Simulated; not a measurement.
## Al: the effect of target pressure

The system is Al.

```
Al
1.0
     4.54673    0.00000    0.00000
    -2.27337    3.93758    0.00000
     0.00000    0.00000    2.75393
Al
2
Direct
  0.33333 0.66667 0.50000
  0.66667 0.33333 0.50000
```

The cell was built by a generator and needn't be a form met in nature.

Alike in all runs:

| Item | Value |
| --- | --- |
| Program | unnamed code |
| Task | relaxation of cell and atoms |
| Functional | r2SCAN |
| Potentials or basis | built-in PAW |
| Cutoff | 500 eV (not typed: the program's choice for these potentials) |
| k mesh | 7 × 7 × 10 |
| Occupations | fermi-dirac, width 0.05 eV |
| Spin | no spin polarisation |

Each run relaxes the cell or the atoms first.

Problem. One run gave: relaxed volume 18.84 Å³/atom. Which target pressure did it use?
A. 0 GPa
B. 30 GPa
C. 10 GPa
D. 20 GPa
E. 2 GPa

Solution. D.

```tsv
target pressure	relaxed volume (Å³/atom)
0 GPa	24.20
2 GPa	23.28
5 GPa	22.18
10 GPa	20.79
20 GPa	18.84
30 GPa	17.45
```

Caveats: the plane-wave basis is chosen anew once the cell has moved, so the energies of steps on either side of that aren't comparable; the PAW data sets come from PBE, with cores solved anew for the run's functional, which leaves a small shift of forces and pressure; the volume moved by over 15 % (some runs).

Time and hardware: 6 timed runs behind this (r2SCAN cell relaxation; inputs of 2 atoms) needed 6.6 to 12 s of wall time each (median 9.1 s), on 2 threads of Arm Neoverse V2. Launch command: `dft run input.yaml --threads 2 --pin off --max-ram 5632MiB --backend cpu --events-out ev --progress --plain --runs-dir out`. The hosts were shared with other jobs. The program was a development build.
